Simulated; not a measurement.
**Al: one cell under several functionals**

Aim: hold the geometry of Al and change the functional (LDA, PBEsol, r²SCAN), with LAPW and PAW, to see how pressure and electronic structure move. Some runs scale the volume too.

Method: DFT, scalar-relativistic, functionals as named in each step.

1 further run of the same task is left out (set aside as unsound or not needed).

### Step 1. The structure to begin with

It takes space group Fm-3m (No. 225, cubic). The conventional cell has a = 4.040 Å, b = 4.040 Å, c = 4.040 Å, α = 90.00°, β = 90.00°, γ = 90.00°. Al (site symmetry m-3m) has 12 Al at 2.86 Å as nearest neighbours.

As a file:

```
CELL_PARAMETERS angstrom
0.00000 2.02003 2.02003
2.02003 0.00000 2.02003
2.02003 2.02003 0.00000
ATOMIC_POSITIONS crystal
Al 0.00000 0.00000 0.00000
```

### Step 2. LDA, LAPW

File input.yaml:

```yaml
crystal:
  lattice:
    - [0.0, 2.0200343478, 2.0200343478]
    - [2.0200343478, 0.0, 2.0200343478]
    - [2.0200343478, 2.0200343478, 0.0]
  atoms:
    - { symbol: Al, position: [0.0, 0.0, 0.0] }
kpoints:
  mp_grid: { grid: [17, 17, 17] }
  band_path:
    path:
      - [0.0, 0.0, 0.0]
      - [0.5, 0.0, 0.5]
      - [0.625, 0.25, 0.625]
      - [0.375, 0.375, 0.75]
      - [0.0, 0.0, 0.0]
      - [0.5, 0.5, 0.5]
      - [0.5, 0.25, 0.75]
      - [0.5, 0.0, 0.5]
    npoints: 5
scf:
  occupations: { method: fermi_dirac, width: 0.05 }
hamiltonian:
  xc: lda
  pseudopotentials: { kind: all_electron, lapw: { basis_error: 0.00025 } }
output:
  forces: true
  stress: true
  eigenvalues: true
```

The log of the run, shortened:

```text
LAPW: plane waves up to 6.553 Å⁻¹, error target 2.5e-4 eV per atom; small_component_spin mean_spin; Al in spheres of 1.428 Å, 11 of its electrons in bands, Dirac shells []
[...]
Pseudopotentials: kind: all_electron
Pseudopotential: Al, LAPW, valence charge 11, Koelling and Harmon's equation, gaussian nucleus
Functional definition: SPW92
[...]
Crystal: 1 atoms, lattice volume = 16.486 Å³
Basis set: ecut = 163.5919881856281 eV, 65 PW (Γ), exchange–correlation at level 2
Bands: 10, of which v1, the nominal top of the filled ones, is band 6 counted from 1 (5 counted from 0)
Symmetry: 48 space group operations
Space group: Fm-3m (ITA 225), of the structure as read, at distance tolerance 2.5e-5 Å
k-points: 165 of 4913
[...]
SCF iter   1: F=—  HF=-6582.993839 eV  |F-HF|=—  |Δ(HF+E_count)|=         —  Δρ=1.08e-2  dr2=1.06e-2  ethr=9.49e-5  ⟨swp⟩=3.3  Hψ=12723  notcnv=0
[...]
SCF iter   5: F=-6582.964666 eV  HF=-6582.964666 eV  |F-HF|=3.52e-10  |Δ(HF+E_count)|=   1.92e-7  Δρ=2.12e-6  dr2=4.74e-10  ethr=8.35e-9  ⟨swp⟩=2.0  Hψ=4543  notcnv=0
[...]
NSCF: frozen V_eff on 36 k-points
SCF converged after 5 iterations
Free energy (F): -6582.964666 eV
[...]
E sigma→0 (E₀):  -6582.962807 eV
Entropy (-TS):   -0.003718 eV (-3.718 meV/atom)
Fermi energy:    9.629475 eV
[...]
--- Forces (eV/Å), atoms counted from 1 ---
  atom   1  Al    -0.00000000     0.00000000    -0.00000000
[...]
--- Stress (GPa, compression-positive) ---
       -3.243418      -0.000000      -0.000000
       -0.000000      -3.243418       0.000000
       -0.000000       0.000000      -3.243418
  P = ⅓ Tr σ = -3.2434 GPa (-32.434 kbar)
--- Band table (eV; the first three rows and the last of 165) ---
  k-point 0: bands = ["-92.9691", "-55.1593", "-55.1593", "-55.1593", "-1.4747", "22.2059", "22.2059", "22.2059", "23.5309", "23.5309"]
[...]
```

Wall time 4.6 s (1 thread, shared host).

In short: pressure -3.24 GPa; no gap.

### Step 3. LDA, PAW

Changes to input.yaml since step 2:

```diff
@@ -24,3 +24,3 @@
   xc: lda
-  pseudopotentials: { kind: all_electron, lapw: { basis_error: 0.00025 } }
+  pseudopotentials: { kind: paw }
 output:
@@ -29 +29,2 @@
   eigenvalues: true
+  efg: { contact_densities: true }
```

The log of the run, shortened:

```text
[...]
Pseudopotentials: kind: paw
Pseudopotential: Al, paw, valence charge 3, recommended cutoff 420 eV (normal)
[... 1 set-up line as earlier in the session ...]
[...]
Crystal: 1 atoms, lattice volume = 16.486 Å³
Basis set: ecut = 420 eV, 331 PW (Γ)
Bands: 6, of which v1, the nominal top of the filled ones, is band 2 counted from 1 (1 counted from 0)
[... 2 set-up lines as earlier in the session ...]
k-points: 165 of 4913
[...]
SCF iter   1: F=—  HF=-512.875256 eV  |F-HF|=—  |Δ(HF+E_count)|=         —  Δρ=3.32e-3  dr2=1.75e-3  ethr=1.77e-3  ⟨swp⟩=4.8  Hψ=8950  notcnv=0
[...]
SCF iter   6: F=-512.874522 eV  HF=-512.874522 eV  |F-HF|=1.14e-13  |Δ(HF+E_count)|=  1.14e-13  Δρ=1.47e-8  dr2=2.30e-14  ethr=1.00e-12  ⟨swp⟩=2.2  Hψ=3210  notcnv=0
[...]
NSCF: frozen V_eff on 36 k-points
SCF converged after 6 iterations
Free energy (F): -512.874522 eV
[...]
E sigma→0 (E₀):  -512.872661 eV
Entropy (-TS):   -0.003723 eV (-3.723 meV/atom)
Fermi energy:    7.741340 eV
[...]
--- Forces (eV/Å), atoms counted from 1 ---
  atom   1  Al    -0.00000000    -0.00000000     0.00000000
[...]
--- Stress (GPa, compression-positive) ---
       -3.252086      -0.000000       0.000000
       -0.000000      -3.252086       0.000000
        0.000000      -0.000000      -3.252086
  P = ⅓ Tr σ = -3.2521 GPa (-32.521 kbar)
--- PAW observables at the nuclei: V_zz in 10²¹ V/m², potentials from the cell's mean, atoms counted from 1 ---
  atom   1  Al V_zz =    -0.000000   η = 0.0000   by run symmetry: forbidden
            electrostatic potential = -1229.765067 V   contact ρ = 9987.482914 e/Å³
--- Band table (eV; the first three rows and the last of 165) ---
  k-point 0: bands = ["-3.3561", "20.2091", "20.2091", "20.2091", "21.6518", "21.6518"]
[...]
```

It took 1.6 s on 1 thread, shared host.

Read from it: pressure -3.25 GPa; no gap.

### Step 4. PBEsol, LAPW

Changes to input.yaml since step 3:

```diff
@@ -23,4 +23,4 @@
 hamiltonian:
-  xc: lda
-  pseudopotentials: { kind: paw }
+  xc: pbesol
+  pseudopotentials: { kind: all_electron, lapw: { basis_error: 0.00025 } }
 output:
@@ -29,2 +29 @@
   eigenvalues: true
-  efg: { contact_densities: true }
```

The log of the run, shortened:

```text
LAPW: plane waves up to 6.542 Å⁻¹, error target 2.5e-4 eV per atom; small_component_spin mean_spin; Al in spheres of 1.428 Å, 11 of its electrons in bands, Dirac shells []
[...]
[... 2 set-up lines as earlier in the session ...]
Functional definition: PBEsol
[...]
Crystal: 1 atoms, lattice volume = 16.486 Å³
Basis set: ecut = 163.07576058351492 eV, 65 PW (Γ), exchange–correlation at level 2
Bands: 10, of which v1, the nominal top of the filled ones, is band 6 counted from 1 (5 counted from 0)
[... 2 set-up lines as earlier in the session ...]
k-points: 165 of 4913
[...]
SCF iter   1: F=—  HF=-6594.608529 eV  |F-HF|=—  |Δ(HF+E_count)|=         —  Δρ=1.10e-2  dr2=1.09e-2  ethr=9.76e-5  ⟨swp⟩=3.3  Hψ=12720  notcnv=0
[...]
the basis was enlarged: its passes take 113.1 KiB over the memory plan, 1 of 1 planned eigensolver slots
SCF iter   5: F=-6594.581184 eV  HF=-6594.581184 eV  |F-HF|=1.20e-9  |Δ(HF+E_count)|=   8.63e-9  Δρ=1.47e-6  dr2=1.30e-10  ethr=4.42e-9  ⟨swp⟩=2.0  Hψ=4543  notcnv=0
[...]
NSCF: frozen V_eff on 36 k-points
SCF converged after 5 iterations
Free energy (F): -6594.581184 eV
[...]
E sigma→0 (E₀):  -6594.579321 eV
Entropy (-TS):   -0.003726 eV (-3.726 meV/atom)
Fermi energy:    9.775677 eV
[...]
--- Forces (eV/Å), atoms counted from 1 ---
  atom   1  Al    -0.00000000     0.00000000    -0.00000000
[...]
--- Stress (GPa, compression-positive) ---
       -1.503911       0.000000      -0.000000
        0.000000      -1.503911       0.000000
       -0.000000       0.000000      -1.503911
  P = ⅓ Tr σ = -1.5039 GPa (-15.039 kbar)
--- Band table (eV; the first three rows and the last of 165) ---
  k-point 0: bands = ["-93.2749", "-54.9431", "-54.9431", "-54.9431", "-1.3593", "22.3823", "22.3823", "22.3823", "23.8609", "23.8609"]
[...]
```

Wall time 4.6 s (1 thread, shared host).

This run gives: pressure -1.50 GPa; no gap.

### Step 5. PBEsol, PAW

Changes to input.yaml since step 4:

```diff
@@ -24,3 +24,3 @@
   xc: pbesol
-  pseudopotentials: { kind: all_electron, lapw: { basis_error: 0.00025 } }
+  pseudopotentials: { kind: paw }
 output:
@@ -29 +29,2 @@
   eigenvalues: true
+  efg: { contact_densities: true }
```

The log of the run, shortened:

```text
[...]
[... 3 set-up lines as earlier in the session ...]
[...]
Crystal: 1 atoms, lattice volume = 16.486 Å³
Basis set: ecut = 420 eV, 331 PW (Γ), exchange–correlation on 40×40×40 points (8 copies of the dense FFT grid, shifted against one another)
Bands: 6, of which v1, the nominal top of the filled ones, is band 2 counted from 1 (1 counted from 0)
[... 2 set-up lines as earlier in the session ...]
k-points: 165 of 4913
[...]
SCF iter   1: F=—  HF=-524.550713 eV  |F-HF|=—  |Δ(HF+E_count)|=         —  Δρ=6.31e-4  dr2=2.26e-5  ethr=1.77e-3  ⟨swp⟩=4.8  Hψ=8715  notcnv=0
[...]
SCF iter   6: F=-524.550749 eV  HF=-524.550749 eV  |F-HF|=1.59e-12  |Δ(HF+E_count)|=  7.16e-12  Δρ=1.49e-7  dr2=4.15e-12  ethr=1.00e-12  ⟨swp⟩=1.9  Hψ=3336  notcnv=0
[...]
NSCF: frozen V_eff on 36 k-points
SCF converged after 6 iterations
Free energy (F): -524.550749 eV
[...]
E sigma→0 (E₀):  -524.548885 eV
Entropy (-TS):   -0.003729 eV (-3.729 meV/atom)
Fermi energy:    7.892224 eV
[...]
--- Forces (eV/Å), atoms counted from 1 ---
  atom   1  Al     0.00000000     0.00000000     0.00000000
[...]
--- Stress (GPa, compression-positive) ---
       -1.504444      -0.000000       0.000000
       -0.000000      -1.504444      -0.000000
       -0.000000       0.000000      -1.504444
  P = ⅓ Tr σ = -1.5044 GPa (-15.044 kbar)
--- PAW observables at the nuclei: V_zz in 10²¹ V/m², potentials from the cell's mean, atoms counted from 1 ---
  atom   1  Al V_zz =    +0.000000   η = 0.0000   by run symmetry: forbidden
            electrostatic potential = -1229.467493 V   contact ρ = 10045.328264 e/Å³
--- Band table (eV; the first three rows and the last of 165) ---
  k-point 0: bands = ["-3.2344", "20.4116", "20.4116", "20.4116", "21.9798", "21.9798"]
[...]
```

Run time: 1.6 s. Hardware: 1 thread, shared host.

Read from it: pressure -1.50 GPa; no gap.

### Step 6. r²SCAN, LAPW

Changes to input.yaml since step 5:

```diff
@@ -23,4 +23,4 @@
 hamiltonian:
-  xc: pbesol
-  pseudopotentials: { kind: paw }
+  xc: r2scan
+  pseudopotentials: { kind: all_electron, lapw: { basis_error: 0.00025 } }
 output:
@@ -29,2 +29 @@
   eigenvalues: true
-  efg: { contact_densities: true }
```

The log of the run, shortened:

```text
LAPW: plane waves up to 6.539 Å⁻¹, error target 2.5e-4 eV per atom; small_component_spin mean_spin; Al in spheres of 1.428 Å, 11 of its electrons in bands, Dirac shells []
[...]
[... 2 set-up lines as earlier in the session ...]
Functional definition: r2SCAN
[...]
Crystal: 1 atoms, lattice volume = 16.486 Å³
Basis set: ecut = 162.9179404861385 eV, 65 PW (Γ), exchange–correlation at level 3
Bands: 10, of which v1, the nominal top of the filled ones, is band 6 counted from 1 (5 counted from 0)
[... 2 set-up lines as earlier in the session ...]
k-points: 165 of 4913
[...]
SCF iter   1: F=—  HF=-6610.497486 eV  |F-HF|=—  |Δ(HF+E_count)|=         —  Δρ=1.20e-2  dr2=1.29e-2  dr2_τ=8.25e-4  ethr=1.16e-4  ⟨swp⟩=3.3  Hψ=12684  notcnv=0
[...]
the basis was enlarged: its passes take 1.1 MiB over the memory plan, 1 of 1 planned eigensolver slots
SCF iter   5: F=-6610.549409 eV  HF=-6610.549409 eV  |F-HF|=1.41e-7  |Δ(HF+E_count)|=   9.34e-6  Δρ=8.45e-6  dr2=7.34e-9  dr2_τ=8.60e-9  ethr=6.35e-10  ⟨swp⟩=3.0  Hψ=4787  notcnv=0
[...]
NSCF: frozen V_eff on 36 k-points
SCF converged after 5 iterations
Free energy (F): -6610.549409 eV
[...]
E sigma→0 (E₀):  -6610.547766 eV
Entropy (-TS):   -0.003286 eV (-3.286 meV/atom)
Fermi energy:    9.873494 eV
[...]
--- Forces (eV/Å), atoms counted from 1 ---
  atom   1  Al    -0.00000000     0.00000000    -0.00000000
[...]
--- Stress (GPa, compression-positive) ---
       -2.853915      -0.000000      -0.000000
       -0.000000      -2.853915      -0.000000
       -0.000000      -0.000000      -2.853915
  P = ⅓ Tr σ = -2.8539 GPa (-28.539 kbar)
--- Band table (eV; the first three rows and the last of 165) ---
  k-point 0: bands = ["-97.2339", "-56.9098", "-56.9098", "-56.9098", "-2.0030", "23.2484", "23.2484", "23.2484", "25.1120", "25.1120"]
[...]
```

Wall time 5.8 s (1 thread, shared host).

This run gives: pressure -2.85 GPa; no gap.

### Step 7. r²SCAN, PAW

Changes to input.yaml since step 6:

```diff
@@ -24,3 +24,3 @@
   xc: r2scan
-  pseudopotentials: { kind: all_electron, lapw: { basis_error: 0.00025 } }
+  pseudopotentials: { kind: paw }
 output:
@@ -29 +29,2 @@
   eigenvalues: true
+  efg: { contact_densities: true }
```

The log of the run, shortened:

```text
[...]
[... 1 set-up line as earlier in the session ...]
Pseudopotential: Al, paw, valence charge 3, recommended cutoff 500 eV (meta_gga)
[... 1 set-up line as earlier in the session ...]
[...]
Crystal: 1 atoms, lattice volume = 16.486 Å³
Basis set: ecut = 500 eV, 411 PW (Γ), exchange–correlation on 96×96×96 points (64 copies of the dense FFT grid, shifted against one another)
Bands: 6, of which v1, the nominal top of the filled ones, is band 2 counted from 1 (1 counted from 0)
[... 2 set-up lines as earlier in the session ...]
k-points: 165 of 4913
[...]
SCF iter   1: F=—  HF=-540.401377 eV  |F-HF|=—  |Δ(HF+E_count)|=         —  Δρ=3.42e-3  dr2=2.16e-3  dr2_τ=4.29e-3  ethr=1.77e-3  ⟨swp⟩=4.8  Hψ=8778  notcnv=0
[...]
SCF iter   6: F=-540.409138 eV  HF=-540.409138 eV  |F-HF|=1.30e-9  |Δ(HF+E_count)|=   5.29e-8  Δρ=7.50e-6  dr2=9.42e-9  dr2_τ=1.33e-11  ethr=3.33e-9  ⟨swp⟩=5.4  Hψ=4976  notcnv=0
[...]
NSCF: frozen V_eff on 36 k-points
SCF converged after 6 iterations
Free energy (F): -540.409138 eV
[...]
E sigma→0 (E₀):  -540.407491 eV
Entropy (-TS):   -0.003293 eV (-3.293 meV/atom)
Fermi energy:    7.999088 eV
[...]
--- Forces (eV/Å), atoms counted from 1 ---
  atom   1  Al    -0.00000000     0.00000000     0.00000000
[...]
--- Stress (GPa, compression-positive) ---
       -2.973116       0.000000      -0.000000
        0.000000      -2.973116       0.000000
        0.000000      -0.000000      -2.973116
  P = ⅓ Tr σ = -2.9731 GPa (-29.731 kbar)
--- PAW observables at the nuclei: V_zz in 10²¹ V/m², potentials from the cell's mean, atoms counted from 1 ---
  atom   1  Al V_zz =    +0.000000   η = 0.0000   by run symmetry: forbidden
            electrostatic potential = -1228.895207 V   contact ρ = 10067.905914 e/Å³
--- Band table (eV; the first three rows and the last of 165) ---
  k-point 0: bands = ["-3.8602", "21.2717", "21.2717", "21.2717", "23.2326", "23.2326"]
[...]
```

It took 3.5 s on 1 thread, shared host.

Read from it: pressure -2.97 GPa; no gap.

### Step 8. r²SCAN, LAPW, volume × 0.96

File input.yaml:

```yaml
crystal:
  lattice:
    - [0.0, 1.9927332396, 1.9927332396]
    - [1.9927332396, 0.0, 1.9927332396]
    - [1.9927332396, 1.9927332396, 0.0]
  atoms:
    - { symbol: Al, position: [0.0, 0.0, 0.0] }
kpoints:
  mp_grid: { grid: [17, 17, 17] }
scf:
  occupations: { method: fermi_dirac, width: 0.05 }
hamiltonian:
  xc: r2scan
  pseudopotentials: { kind: all_electron, lapw: { basis_error: 0.00025 } }
output:
  forces: true
  stress: true
  eigenvalues: true
```

The log of the run, shortened:

```text
LAPW: plane waves up to 6.677 Å⁻¹, error target 2.5e-4 eV per atom; small_component_spin mean_spin; Al in spheres of 1.409 Å, 11 of its electrons in bands, Dirac shells []
[...]
[... 3 set-up lines as earlier in the session ...]
[...]
Crystal: 1 atoms, lattice volume = 15.826 Å³
Basis set: ecut = 169.8830925872017 eV, 65 PW (Γ), exchange–correlation at level 3
Bands: 10, of which v1, the nominal top of the filled ones, is band 6 counted from 1 (5 counted from 0)
[... 2 set-up lines as earlier in the session ...]
k-points: 165 of 4913
[...]
SCF iter   1: F=—  HF=-6610.500994 eV  |F-HF|=—  |Δ(HF+E_count)|=         —  Δρ=1.25e-2  dr2=1.31e-2  dr2_τ=1.37e-3  ethr=1.18e-4  ⟨swp⟩=3.3  Hψ=12705  notcnv=0
[...]
the basis was enlarged: its passes take 1.2 MiB over the memory plan, 1 of 1 planned eigensolver slots
SCF iter   5: F=-6610.554069 eV  HF=-6610.554069 eV  |F-HF|=1.30e-7  |Δ(HF+E_count)|=   8.69e-6  Δρ=8.30e-6  dr2=6.43e-9  dr2_τ=7.26e-9  ethr=5.25e-10  ⟨swp⟩=3.0  Hψ=4775  notcnv=0
[...]
SCF converged after 5 iterations
Free energy (F): -6610.554069 eV
[...]
E sigma→0 (E₀):  -6610.552548 eV
Entropy (-TS):   -0.003042 eV (-3.042 meV/atom)
Fermi energy:    10.377459 eV
[...]
--- Forces (eV/Å), atoms counted from 1 ---
  atom   1  Al    -0.00000000     0.00000000    -0.00000000
[...]
--- Stress (GPa, compression-positive) ---
        0.726242      -0.000000      -0.000000
       -0.000000       0.726242       0.000000
       -0.000000       0.000000       0.726242
  P = ⅓ Tr σ = 0.7262 GPa (7.262 kbar)
--- Band table (eV; the first three rows and the last of 165) ---
  k-point 0: bands = ["-96.6545", "-56.3277", "-56.3277", "-56.3277", "-1.7900", "23.9910", "23.9910", "23.9910", "26.1882", "26.1882"]
[...]
```

Run time: 5.4 s. Hardware: 1 thread, shared host.

This run gives: pressure 0.73 GPa; no gap.

### Step 9. r²SCAN, PAW, volume × 0.96

Changes to input.yaml since step 8:

```diff
@@ -13,3 +13,3 @@
   xc: r2scan
-  pseudopotentials: { kind: all_electron, lapw: { basis_error: 0.00025 } }
+  pseudopotentials: { kind: paw }
 output:
@@ -18 +18,2 @@
   eigenvalues: true
+  efg: { contact_densities: true }
```

The log of the run, shortened:

```text
[...]
[... 3 set-up lines as earlier in the session ...]
[...]
Crystal: 1 atoms, lattice volume = 15.826 Å³
Basis set: ecut = 500 eV, 411 PW (Γ), exchange–correlation on 96×96×96 points (64 copies of the dense FFT grid, shifted against one another)
Bands: 6, of which v1, the nominal top of the filled ones, is band 2 counted from 1 (1 counted from 0)
[... 2 set-up lines as earlier in the session ...]
k-points: 165 of 4913
[...]
SCF iter   1: F=—  HF=-540.406926 eV  |F-HF|=—  |Δ(HF+E_count)|=         —  Δρ=3.23e-3  dr2=1.77e-3  dr2_τ=5.06e-3  ethr=1.77e-3  ⟨swp⟩=4.9  Hψ=8782  notcnv=0
[...]
SCF iter   6: F=-540.414288 eV  HF=-540.414288 eV  |F-HF|=1.14e-9  |Δ(HF+E_count)|=   3.85e-8  Δρ=1.06e-5  dr2=1.79e-8  dr2_τ=2.51e-11  ethr=3.33e-9  ⟨swp⟩=4.4  Hψ=4097  notcnv=0
[...]
SCF converged after 6 iterations
Free energy (F): -540.414288 eV
[...]
E sigma→0 (E₀):  -540.412764 eV
Entropy (-TS):   -0.003048 eV (-3.048 meV/atom)
Fermi energy:    8.427409 eV
[...]
--- Forces (eV/Å), atoms counted from 1 ---
  atom   1  Al     0.00000000     0.00000000     0.00000000
[...]
--- Stress (GPa, compression-positive) ---
        0.608489      -0.000000       0.000000
        0.000000       0.608489       0.000000
        0.000000      -0.000000       0.608489
  P = ⅓ Tr σ = 0.6085 GPa (6.085 kbar)
--- PAW observables at the nuclei: V_zz in 10²¹ V/m², potentials from the cell's mean, atoms counted from 1 ---
  atom   1  Al V_zz =    +0.000000   η = 0.0000   by run symmetry: forbidden
            electrostatic potential = -1229.551589 V   contact ρ = 10067.699994 e/Å³
--- Band table (eV; the first three rows and the last of 165) ---
  k-point 0: bands = ["-3.7217", "21.9317", "21.9317", "21.9317", "24.2360", "24.2360"]
[...]
```

Wall time 2.8 s (1 thread, shared host).

Result: pressure 0.61 GPa; no gap.

### Step 10. Functionals side by side

```
                        run  pressure (GPa)  SCF cycles, all passes
                  LDA, LAPW           -3.24                       5
                   LDA, PAW           -3.25                       6
               PBEsol, LAPW           -1.50                       5
                PBEsol, PAW           -1.50                       6
               r²SCAN, LAPW           -2.85                       5
                r²SCAN, PAW           -2.97                       6
r²SCAN, LAPW, volume × 0.96            0.73                       5
 r²SCAN, PAW, volume × 0.96            0.61                       6
```

### Step 11. Outcome

| quantity | value |
| --- | --- |
| pressure, LDA (LAPW) | -3.24 GPa |
| pressure, r²SCAN (LAPW) | -2.85 GPa |
| pressure, PBEsol (LAPW) | -1.50 GPa |
| pressure, r²SCAN, LAPW, volume × 0.96 | 0.73 GPa |

At the same cell the pressure rises in the order LDA (-3.2 GPa) < r²SCAN (-2.9 GPa) < PBEsol (-1.5 GPa) (LAPW): the lower it is, the smaller the cell that the functional wants. A straight line through the two r²SCAN volumes puts zero pressure near 15.96 Å³/atom. Over the pairs set side by side here (LDA, PBEsol, r²SCAN, r²SCAN), PAW stays within 0.12 GPa of LAPW.
